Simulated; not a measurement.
# RuCl₂ (CdI2-type structure)

Computed with an electronic-structure code (plane waves, PAW, 420 eV cutoff): PBE, scalar-relativistic, no spin polarisation, Γ-centred 12×12×6 mesh, 0.05 eV Gaussian smearing; PAW files: the program's generated set soft_2.

```cif
data_structure
_symmetry_space_group_name_H-M 'P 1'
_symmetry_Int_Tables_number 1
_cell_length_a 3.5991
_cell_length_b 3.5991
_cell_length_c 6.3423
_cell_angle_alpha 90.000
_cell_angle_beta 90.000
_cell_angle_gamma 120.000
_cell_volume 71.15
loop_
_atom_site_label
_atom_site_type_symbol
_atom_site_fract_x
_atom_site_fract_y
_atom_site_fract_z
_atom_site_occupancy
Ru1 Ru 0.00000 0.00000 0.00000 1
Cl1 Cl 0.33333 0.66667 0.19273 1
Cl2 Cl 0.66667 0.33333 0.80727 1
```

The cell came from substitution into a structure type; no database entry of this phase was matched, which doesn't show that none exists.

The geometry was relaxed with PBE and stays fixed; the gap of the first row includes a band path, the others are on their meshes. A negative pressure means that the level wants a smaller cell.

```
level   k-mesh  gap (eV)  P (GPa)  rough cost (core-min)
  PBE  12×12×6      1.07      0.0                      –
```

What do the gap and the pressure become under PBEsol (12×12×6)?

Gap 1.00 eV, pressure -3.8 GPa; cost about 8 core-seconds.

Give the gap and the pressure for HSE06 (6×6×4).

Gap 3.04 eV, pressure -0.7 GPa; cost of the order of 70 core-seconds.

And under r²SCAN (12×12×6, 500 eV): gap, pressure?

Gap 1.53 eV, pressure -0.3 GPa; cost about 19 core-seconds.

Give the gap and the pressure for PBE with spin–orbit coupling (12×12×6).

Gap 1.08 eV, pressure 0.1 GPa; cost of the order of 70 core-seconds.

What do the gap and the pressure become under LDA (12×12×6)?

Gap 0.92 eV, pressure -6.2 GPa; cost of the order of 8 core-seconds.

**Reading the ladder.**

The pressures rise from LDA over PBEsol to PBE. The gradient terms favour an uneven density and so weaken the binding; PBEsol's are smaller than PBE's, and LDA has none.

Spin–orbit coupling leaves the gap on the mesh nearly as it is, so the states at the edges carry little orbital momentum on heavy atoms, or both edges shift alike.

HSE06 widens the gap from 1.07 to 3.04 eV (meshes differ): its quarter of short-range exact exchange removes part of the self-interaction that holds occupied states too high in PBE.

Kohn–Sham gaps of semilocal functionals lie under measured ones, often by a third or more. The structure is built of weakly bound layers, and this functional has no dispersion term, so their spacing and all that hangs on it (volume, the soft elastic constants, low modes, dielectric constants) are poorly given.

The hybrid's mesh is coarser. The hybrid's pressure is less tightly converged. Pressures are a third of the stress tensor's trace; costs are rough, on shared cores (Arm Neoverse V2).
